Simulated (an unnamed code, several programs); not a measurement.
Zincblende InBi, relaxed with r2SCAN in the unnamed code (plane waves, PAW): space group F-43m (No. 216), cubic; a = 6.762 Å in the conventional setting, 38.64 Å³ an atom. In has 4 Bi at 2.93 Å; Bi has 4 In at 2.93 Å. The cell was then scaled with its shape and fractional coordinates held. No spin polarisation and no zero-point or thermal motion; the cell was built from a prototype and may be hypothetical.

```
V (Å³/atom)  E (meV/atom)
     36.323         17.00
     37.482          3.86
     38.641          0.00
     40.960         14.28
```

Task: Pass a cubic E = c₀ + c₁u + c₂u² + c₃u³, with u = V − 38.352 Å³, through these points.

Result: c₀ = 0.17, c₁ = -1.469, c₂ = 3.046, c₃ = -0.1566 (meV and Å³).

Task: Where is the minimum, and what bulk modulus follows?

Result: dE/du = 0 at u = +0.246, so V₀ = 38.60 Å³. B = V₀ d²E/dV² = 38.60 × (2c₂ + 6c₃u) = 38.60 × 5.860 = 226 meV/Å³, and 1 meV/Å³ is 0.16022 GPa: 36 GPa. A third-order Birch-Murnaghan fit to all five points gives 38.61 Å³ and 36 GPa.

Task: Predict the energy and the pressure at the withheld volume, 39.800 Å³.

Result: With u = +1.448: E ≈ 3.95 meV and P = −dE/dV ≈ -1.02 GPa. The run gives 3.89 meV and, from its stress, -1.01 GPa.

Timing: 5 of the runs behind this (r2SCAN single point; inputs of 2 atoms) took 2.6 to 2.8 s of wall time each (median 2.7 s), on 2 threads of Arm Neoverse V2. Launch command: `dft run input.yaml --threads 2 --pin off --max-ram 2764MiB --backend cpu --events-out ev --progress --plain --runs-dir out`. The hosts were shared, and the unnamed code was a development build.
